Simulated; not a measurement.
Structure optimisation: bismuth, omega (AlB2-type)

These are results of DFT, RPBE, plane waves (420 eV) with PAW, scalar-relativistic, not measurements. (PAW data from PBE, frozen cores regenerated.)

k-point mesh 7×7×9, Fermi-Dirac smearing 0.1 eV, no spin polarisation. Cell and atoms relax.

Starting structure:

```cif
data_structure
_symmetry_space_group_name_H-M 'P 1'
_symmetry_Int_Tables_number 1
_cell_length_a 5.6460
_cell_length_b 5.6460
_cell_length_c 3.4610
_cell_angle_alpha 90.000
_cell_angle_beta 90.000
_cell_angle_gamma 120.000
_cell_volume 95.55
loop_
_atom_site_label
_atom_site_type_symbol
_atom_site_fract_x
_atom_site_fract_y
_atom_site_fract_z
_atom_site_occupancy
Bi1 Bi 0.00000 0.00000 0.00000 1
Bi2 Bi 0.33333 0.66667 0.50000 1
Bi3 Bi 0.66667 0.33333 0.50000 1
```

Task: What cell does the relaxation end in?

Result: P6/mmm with a = 5.791 Å, c = 3.402 Å (c/a = 0.587); 32.93 Å³ per atom against 31.85 at the start (3.4 %).

Task: How much energy does the relaxation gain?

Result: 11.5 meV per atom.

Time and hardware: the RPBE relaxation behind this (3 atoms in its input) needed 19 s of wall time on 2 threads of AMD EPYC 7R43 (Zen 3). The host was shared, so the time is rough. The program was a development build.
